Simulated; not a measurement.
# Rb2TiF6 (element-swapped structure): how the settings move a single-point run, part 2 of 2

How sensitive is a single-point run of Rb2TiF6 (element-swapped structure) to its settings? A reference run comes first, then four runs with altered input.

Reference level DFT r2SCAN, plane waves, PAW, scalar-relativistic, no spin polarisation. Earlier steps stand in the parts before.

### Step 5. Variant: accuracy high

Input file input.yaml:

```yaml
crystal:
  lattice:
    - [0.0, 4.50043615, 4.50043615]
    - [4.50043615, 0.0, 4.50043615]
    - [4.50043615, 4.50043615, 0.0]
  atoms:
    - { symbol: F, position: [0.79, 0.21, 0.21] }
    - { symbol: F, position: [0.21, 0.79, 0.21] }
    - { symbol: F, position: [0.21, 0.79, 0.79] }
    - { symbol: F, position: [0.79, 0.21, 0.79] }
    - { symbol: F, position: [0.21, 0.21, 0.79] }
    - { symbol: F, position: [0.79, 0.79, 0.21] }
    - { symbol: Ti, position: [0.0, 0.0, 0.0] }
    - { symbol: Rb, position: [0.25, 0.25, 0.25] }
    - { symbol: Rb, position: [0.75, 0.75, 0.75] }
  symmetry: { tolerance: 0.0003 }
kpoints:
  mp_grid: { grid: [4, 4, 4], shift: [0, 0, 0] }
magnetization:
  spin_polarized: false
scf:
  occupations: { method: fermi_dirac }
hamiltonian:
  pseudopotentials: { kind: paw }
  xc: r2scan
basis:
  ecutwfc: 500
output:
  forces: true
  stress: true
  eigenvalues: true
accuracy: high
```

On the command line:

```console
> dft run input.yaml --threads 1 --pin off --max-ram 2560MiB --backend cpu --events-out ev --progress --plain --runs-dir out
```

The program printed, shortened:

```text
Warning: RAYON_NUM_THREADS=1 ignored (pool sized by the plan → 1); use --threads N
[...]
Pseudopotentials: kind: paw
Pseudopotential: F, paw, valence charge 7, recommended cutoff 500 eV (meta_gga), F.paw
Pseudopotential: Ti, paw, valence charge 12, recommended cutoff 500 eV (meta_gga), Ti.paw
Pseudopotential: Rb, paw, valence charge 9, recommended cutoff 500 eV (meta_gga), Rb.paw
Functional definition: r2SCAN
[...]
Crystal: 9 atoms, lattice volume = 182.303 Å³
Basis set: ecut = 500 eV, 4645 PW (Γ), exchange–correlation on 270×270×270 points (125 copies of the dense FFT grid, shifted against one another)
Bands: 45, of which v1, the nominal top of the filled ones, is band 36 counted from 1 (35 counted from 0)
Symmetry: 48 space group operations
Space group: Fm-3m (ITA 225), of the structure as read, at distance tolerance 1.7e-3 Å
k-points: 8 of 64
[...]
SCF converged after 10 iterations
Free energy (F): -13933.011078 eV
[...]
E sigma→0 (E₀):  -13933.011078 eV
Fermi energy:    1.884504 eV
[...]
--- Forces (eV/Å), atoms counted from 1 ---
  atom   1  F     -0.33727497    -0.00000000    -0.00000000
  atom   2  F      0.00000000    -0.33727497    -0.00000000
  atom   3  F      0.33727497     0.00000000     0.00000000
  atom   4  F     -0.00000000     0.33727497     0.00000000
  atom   5  F      0.00000000    -0.00000000    -0.33727497
  atom   6  F     -0.00000000     0.00000000     0.33727497
  atom   7  Ti     0.00000000    -0.00000000    -0.00000000
  atom   8  Rb     0.00000000    -0.00000000     0.00000000
[...]
--- Stress (GPa, compression-positive) ---
       -2.937961       0.000000       0.000000
        0.000000      -2.937961       0.000000
        0.000000      -0.000000      -2.937961
  P = ⅓ Tr σ = -2.9380 GPa (-29.380 kbar)
--- Band table (eV; the first three rows and the last of 8) ---
[...]
```

Run time: 14 s. Hardware: 1 thread of Arm Neoverse V2, shared host; peak memory 1.7 GiB.

Changing the accuracy level hardly moves the energy: 0.0 meV/atom. Cost: 10 SCF cycles against 8, 14 s against 8.7 s.

### Step 6. Changing settings: dr2_threshold 1.0e-08, xc pbe

Input file input.yaml:

```yaml
crystal:
  lattice:
    - [0.0, 4.50043615, 4.50043615]
    - [4.50043615, 0.0, 4.50043615]
    - [4.50043615, 4.50043615, 0.0]
  atoms:
    - { symbol: F, position: [0.79, 0.21, 0.21] }
    - { symbol: F, position: [0.21, 0.79, 0.21] }
    - { symbol: F, position: [0.21, 0.79, 0.79] }
    - { symbol: F, position: [0.79, 0.21, 0.79] }
    - { symbol: F, position: [0.21, 0.21, 0.79] }
    - { symbol: F, position: [0.79, 0.79, 0.21] }
    - { symbol: Ti, position: [0.0, 0.0, 0.0] }
    - { symbol: Rb, position: [0.25, 0.25, 0.25] }
    - { symbol: Rb, position: [0.75, 0.75, 0.75] }
  symmetry: { tolerance: 0.0003 }
kpoints:
  mp_grid: { grid: [4, 4, 4], shift: [0, 0, 0] }
magnetization:
  spin_polarized: false
scf:
  occupations: { method: fermi_dirac }
  convergence: { dr2_threshold: 1.0e-08 }
hamiltonian:
  pseudopotentials: { kind: paw }
  xc: pbe
basis:
  ecutwfc: 500
output:
  forces: true
  stress: true
  eigenvalues: true
```

On the command line:

```console
> dft run input.yaml --threads 1 --pin off --max-ram 2560MiB --backend cpu --events-out ev --progress --plain --runs-dir out
```

The program printed, shortened:

```text
Warning: output.stress: scf.convergence.dr2_threshold = 1e-8 eV is looser than the 9e-10 eV advised for a printed stress (1e-10 eV for each atom of the cell: 9). What an SCF threshold leaves in a stress goes as its square root, and in the free energy as the threshold itself, and one [...]
Warning: RAYON_NUM_THREADS=1 ignored (pool sized by the plan → 1); use --threads N
[...]
[... 1 set-up line as earlier in the session ...]
Pseudopotential: F, paw, valence charge 7, recommended cutoff 420 eV (normal), F.paw
Pseudopotential: Ti, paw, valence charge 12, recommended cutoff 420 eV (normal), Ti.paw
Pseudopotential: Rb, paw, valence charge 9, recommended cutoff 420 eV (normal), Rb.paw
Functional definition: PBE
[...]
Crystal: 9 atoms, lattice volume = 182.303 Å³
Basis set: ecut = 500 eV, 4645 PW (Γ), exchange–correlation on 96×96×96 points (8 copies of the dense FFT grid, shifted against one another)
Bands: 45, of which v1, the nominal top of the filled ones, is band 36 counted from 1 (35 counted from 0)
[... 1 set-up line as earlier in the session ...]
[...]
SCF iter   1: F=—  HF=-13897.264135 eV  |F-HF|=—  |Δ(HF+E_count)|=         —  Δρ=1.08e-3  dr2=1.58e-3  ethr=1.77e-3  ⟨swp⟩=7.2  Hψ=1612  notcnv=0
[...]
SCF iter   8: F=-13897.264993 eV  HF=-13897.264993 eV  |F-HF|=1.07e-9  |Δ(HF+E_count)|=   6.03e-9  Δρ=7.16e-7  dr2=1.09e-9  ethr=1.39e-11  ⟨swp⟩=7.2  Hψ=1290  notcnv=0
[...]
SCF converged after 8 iterations
Free energy (F): -13897.264993 eV
[...]
E sigma→0 (E₀):  -13897.264993 eV
Fermi energy:    2.223154 eV
[...]
--- Forces (eV/Å), atoms counted from 1 ---
  atom   1  F     -0.00479845    -0.00000000     0.00000000
  atom   2  F      0.00000000    -0.00479845     0.00000000
  atom   3  F      0.00479845     0.00000000    -0.00000000
  atom   4  F     -0.00000000     0.00479845     0.00000000
  atom   5  F      0.00000000     0.00000000    -0.00479845
  atom   6  F      0.00000000     0.00000000     0.00479845
  atom   7  Ti     0.00000000    -0.00000000    -0.00000000
  atom   8  Rb    -0.00000000     0.00000000     0.00000000
[...]
--- Stress (GPa, compression-positive) ---
       -0.711687      -0.000000      -0.000000
       -0.000000      -0.711687      -0.000000
       -0.000000      -0.000000      -0.711687
  P = ⅓ Tr σ = -0.7117 GPa (-7.117 kbar)
--- Band table (eV; the first three rows and the last of 8) ---
[...]
```

Run time: 3.9 s. Hardware: 1 thread of Arm Neoverse V2, shared host; peak memory 0.45 GiB.

After a change of functional the difference of the totals has no physical meaning; the pressure goes from -2.9 to -0.7 GPa, the gap on the mesh goes from 5.49 to 5.01 eV and the largest force goes from 0.34 to 0.00 eV/Å. At this fixed cell a higher pressure means that this functional prefers a larger volume than the reference. Cost: 3.9 s against 8.7 s.

### Step 7. All runs together

What follows sums up all 2 parts.

| run | ending | energy change | pressure (GPa) | gap (eV) | force (eV/Å) | cycles | time |
| --- | --- | --- | --- | --- | --- | --- | --- |
| reference | converged | 0 | -2.9 | 5.49 | 0.34 | 8 | 8.7 s |
| 1: lower_state_search light, xc_grid 2, accuracy low | converged | 0.0 meV/atom | -2.9 | 5.49 | 0.34 | 8 | 7.1 s |
| 2: hubbard.sites [{species: Ti, l: d, u_eff: 1.0}], hubbard.double_counting amf | converged | -1.2 meV/atom (U changed: no physical gain or loss) | -2.9 | 5.52 | 0.34 | 11 | 13 s |
| 3: accuracy high | converged | 0.0 meV/atom | -2.9 | 5.49 | 0.34 | 10 | 14 s |
| 4: dr2_threshold 1.0e-08, xc pbe | converged | not comparable | -0.7 | 5.01 | 0.00 | 8 | 3.9 s |

Residual by cycle in the longest SCF loop of each run; runs are numbered as in the table. The quantity is the density residual dr2, in eV.

| cycle | reference | run 1 | run 2 | run 3 | run 4 |
| --- | --- | --- | --- | --- | --- |
| 1 | 0.44 | 0.44 | 18.4 | 0.44 | 0.00158 |
| 2 | 0.0782 | 0.0782 | 5.61 | 0.0782 | 3.6e-4 |
| 3 | 0.00421 | 0.00422 | 1.18 | 0.00422 | 1.7e-4 |
| 4 | 8.3e-4 | 8.3e-4 | 0.395 | 8.3e-4 | 3.0e-5 |
| 5 | 3.1e-5 | 3.1e-5 | 0.0364 | 3.1e-5 | 5.8e-6 |
| 6 | 1.7e-6 | 1.7e-6 | 0.0163 | 1.7e-6 | 1.5e-6 |
| 7 | 1.9e-7 | 1.9e-7 | 4.4e-4 | 1.9e-7 | 2.2e-8 |
| 8 | 1.1e-8 | 1.1e-8 | 1.3e-4 | 1.1e-8 | 1.1e-9 |
| 9 | - | - | 7.0e-6 | 4.6e-10 | - |
| 10 | - | - | 3.2e-8 | 3.6e-12 | - |
| 11 | - | - | 1.3e-9 | - | - |

**Reading.** Of the converged runs whose energies compare with the reference's, none moves it noticeably. A changed U is a change of model: its shifts are not errors of convergence. Of the variants the dearest is «accuracy high» (14 s), the cheapest «dr2_threshold 1.0e-08, xc pbe» (3.9 s), on a shared host.

Caveats on the reference run: the structure is made up and not relaxed.
